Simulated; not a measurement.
# Two states of FeSb

```
CELL_PARAMETERS angstrom
5.53260 2.76630 2.76630
2.76630 5.53260 2.76630
2.76630 2.76630 5.53260
ATOMIC_POSITIONS crystal
Fe 0.00000 0.00000 0.00000
Fe 0.50000 0.50000 0.50000
Sb 0.25000 0.25000 0.25000
Sb 0.75000 0.75000 0.75000
```

Method: PBE, with U_eff = 2.17 eV on Fe d (all-electron-ortho-atomic projectors); PAW, plane waves to 420 eV, 6×6×6 Γ-centred mesh, fermi-dirac occupations (width 0.0131 eV), atoms fixed.

State A: Fe1 up, Fe2 down (collinear spin). State B: Fe1 up, Fe2 up (collinear spin).

Problem. Compare the two self-consistent states.

Solution. State B is lower by 32.6 meV an atom at zero smearing.

```csv
state,free energy (meV/atom),largest moment in a small sphere (μB),net moment (μB/cell),gap on mesh (eV),pressure (GPa),largest force (eV/Å)
A,32.5,3.14,0.00,metal,3.1,0.00
B,0.0,3.02,5.92,metal,0.4,0.08
```

Origin: a known structure type with other elements, at an estimated volume, so it need not be a known compound. Caveats: the state breaks the symmetry of the cell; the k mesh is coarse if the cell is a metal.

Timing: of two timed runs behind this (inputs of 4 atoms), the shorter took 9 min of wall time and the longer 11 min, on one thread (processor not recorded). Launch command: `dft run input.yaml --threads 1 --pin off --max-ram 2560MiB --backend cpu --events-out ev --progress --plain --runs-dir out`. The program was a development build.
